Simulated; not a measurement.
An input:

```yaml
crystal:
  lattice:
    - [0.0, 2.1115012946, 2.1115012946]
    - [2.1115012946, 0.0, 2.1115012946]
    - [2.1115012946, 2.1115012946, 0.0]
  atoms:
    - { symbol: Ta, position: [0.0, 0.0, 0.0] }
hamiltonian:
  xc: pbe
  pseudopotentials:
    kind: paw
    paw:
      Ta: "pseudopotentials/Ta.paw"
basis:
  ecutwfc: 420
  fft_grid_basis: typed
kpoints:
  mp_grid: { grid: [21, 21, 21], shift: [0, 0, 0] }
magnetization:
  spin_polarized: false
scf:
  occupations: { method: fermi_dirac, width: 0.1 }
```

Output

```
Engine: dft, x86_64-unknown-linux-gnu
Pseudopotentials: kind: paw
Pseudopotential: Ta, paw, valence charge 13, recommended cutoff 420 eV (normal) 
Functional definition: PBE
  parameter kappa = 0.804
  parameter beta = 0.06672455060314922
  exchange = pbe_x(kappa = kappa, mu = beta*pi^2/3)
  correlation = pbe_c(beta = beta)
Crystal: 1 atoms, lattice volume = 18.828 Å³
Basis set: ecut = 420 eV, 339 PW (Γ)
Bands: 11, of which v1, the nominal top of the filled ones, is band 7 counted from 1 (6 counted from 0)
Symmetry: 48 space group operations
Space group: Fm-3m (ITA 225), of the structure as read, at distance tolerance 2.7e-5 Å
k-points: 286 of 9261
Non-local potential: Ta, projectors of the file, l = 0: 3, l = 1: 2, l = 2: 2, l = 3: 1
PAW form: soft (Blöchl's): semilocal exchange-correlation on the pseudo side does not see the compensation charge
PAW one-centre angular grid: Ta, 590 points (default); XC on 64 Gauss nodes
Initial density: superposition of atomic densities (neutral atoms: chi_scale 0, normalization atom), corrected by the library's trained network
Initial wavefunctions: pseudopotential atomic-orbital guess
Functional: x = pbe(κ = 0.804, μ = 0.2195149727645171), c = pbe(β = 0.06672455060314922)
SCF iter   1: F=—  HF=-9932.031032 eV  |F-HF|=—  |Δ(HF+E_count)|=         —  Δρ=2.71e-3  dr2=5.50e-4  ethr=1.77e-3  ⟨swp⟩=5.2  Hψ=17613  notcnv=0
SCF iter   2: F=—  HF=-9932.031224 eV  |F-HF|=—  |Δ(HF+E_count)|=   1.91e-4  Δρ=1.48e-3  dr2=1.47e-4  ethr=4.23e-6  ⟨swp⟩=2.4  Hψ=6973  notcnv=0
SCF iter   3: F=—  HF=-9932.031352 eV  |F-HF|=—  |Δ(HF+E_count)|=   1.28e-4  Δρ=2.33e-4  dr2=4.60e-6  ethr=1.13e-6  ⟨swp⟩=2.1  Hψ=4495  notcnv=0
SCF iter   4: F=—  HF=-9932.031350 eV  |F-HF|=—  |Δ(HF+E_count)|=   1.76e-6  Δρ=8.39e-5  dr2=3.91e-7  ethr=3.54e-8  ⟨swp⟩=2.0  Hψ=4731  notcnv=0
iter 5 did not close the SCF: its close was put off for the readings that it lacked (scf_convergence_deferred on its scf_iter line)
SCF iter   5: F=-9932.031350 eV  HF=-9932.031350 eV  |F-HF|=4.17e-9  |Δ(HF+E_count)|=   1.44e-7  Δρ=1.39e-5  dr2=1.41e-8  ethr=3.01e-9  ⟨swp⟩=1.8  Hψ=4199  notcnv=0
SCF iter   6: F=-9932.031350 eV  HF=-9932.031350 eV  |F-HF|=4.37e-10  |Δ(HF+E_count)|=  1.20e-10  Δρ=3.72e-6  dr2=8.35e-10  ethr=1.09e-10  ⟨swp⟩=1.0  Hψ=9271  notcnv=0
SCF 1 converged in 6 iterations: F = -9932.031350 eV  dr2 = 8.35e-10
SCF converged after 6 iterations
Free energy (F): -9932.031350 eV
Harris-Foulkes:  -9932.031350 eV  (|F-HF|=4.37e-10)
Internal energy: -9931.990706 eV  (E = F + TS)
E sigma→0 (E₀):  -9932.011028 eV
Entropy (-TS):   -0.040644 eV (-40.644 meV/atom)
Fermi energy:    18.098515 eV
--- Per-component energies (eV) ---
  E_band       = -115.636568
  E_kinetic    = 364.768304
  E_local      = -572.494835  (includes V_loc(G=0)·N_el)
  E_nonlocal   = 14.160406
  E_hartree    = 196.961532
  E_xc         = -218.038939
  E_vxc        = -203.470531  (∫ρ·V_xc dr)
  E_paw        = -8396.315042  (= ΣΔE_a)
  E_vpaw       = -112.522938  (= ΣTr[D̂ρ^β])
  E_aug_tail   = 0.000169  (compensation charges beyond the density's cutoff)
  E_ewald      = -1321.032300
  E_smearing   = -0.040644  (= −TS)
  E_closure    = 0.000000  (closes the sum)
  Σ components = -9932.031350   (vs F -9932.031350, Δ=0.00e0)
```

Launched by

```sh
dft run input.yaml --threads 1 --pin off --max-ram 3584MiB --backend cpu --events-out ev --progress --plain --runs-dir out
```

On 1 thread of Intel(R) Xeon(R) Platinum 8259CL CPU @ 2.50GHz (Skylake/Cascade Lake) (shared host) this took about 4.8 s of wall time and 4.8 s of CPU time.
